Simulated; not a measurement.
Input and command of a calculation (plane waves; scalar-relativistic PAW potentials unless the input names others):

```yaml
crystal:
  lattice:
    - [17.9, 0.0, 0.0]
    - [0.0, 12.5, 0.0]
    - [0.0, 0.0, 3.7955221027]
  atoms:
    - { symbol: Sn, position: [0.3168454227, 0.5304377032, 0.0] }
    - { symbol: Sn, position: [0.5, 0.5, 0.5] }
    - { symbol: Sn, position: [0.6831545773, 0.4695622968, 0.0] }
    - { symbol: Se, position: [0.2333477966, 0.6084131019, 0.5] }
    - { symbol: Se, position: [0.4450597308, 0.6384932161, 0.0] }
    - { symbol: Se, position: [0.6306043329, 0.6133971396, 0.5] }
    - { symbol: Se, position: [0.3693956671, 0.3866028604, 0.5] }
    - { symbol: Se, position: [0.5549402692, 0.3615067839, 0.0] }
    - { symbol: Se, position: [0.7666522034, 0.3915868981, 0.5] }
basis:
  ecutwfc: "40 Ry/bohr"
kpoints:
  mp_grid: { grid: [1, 1, 14] }
hamiltonian:
  xc: pbe
scf:
  occupations: { method: gaussian, width: 0.05 }
  max_iter: 50
output:
  forces: true
  eigenvalues: true
  stress: true
```

```bash
dft run input.yaml --threads 4 --pin off --max-ram 11264MiB --backend cpu --events-out ev --progress --plain --runs-dir out
```

Question: What will the program do with this input?

Answer: The program refuses it, because of a cutoff in the wrong unit (basis.ecutwfc: 420 → "40 Ry/bohr"). With the sound run's settings it is accepted.

Abridged log:
```
Error: YAML parse error: error: line 17 column 12: unknown unit factor `Ry/bohr`
  --> <input>:17:12
   |
15 |     - { symbol: Se, position: [0.7666522034, 0.3915868981, 0.5] }
16 | basis:
17 |   ecutwfc: "40 Ry/bohr"
   |            ^ unknown unit factor `Ry/bohr`
18 | kpoints:
19 |   mp_grid: { grid: [1, 1, 14] }
   |
```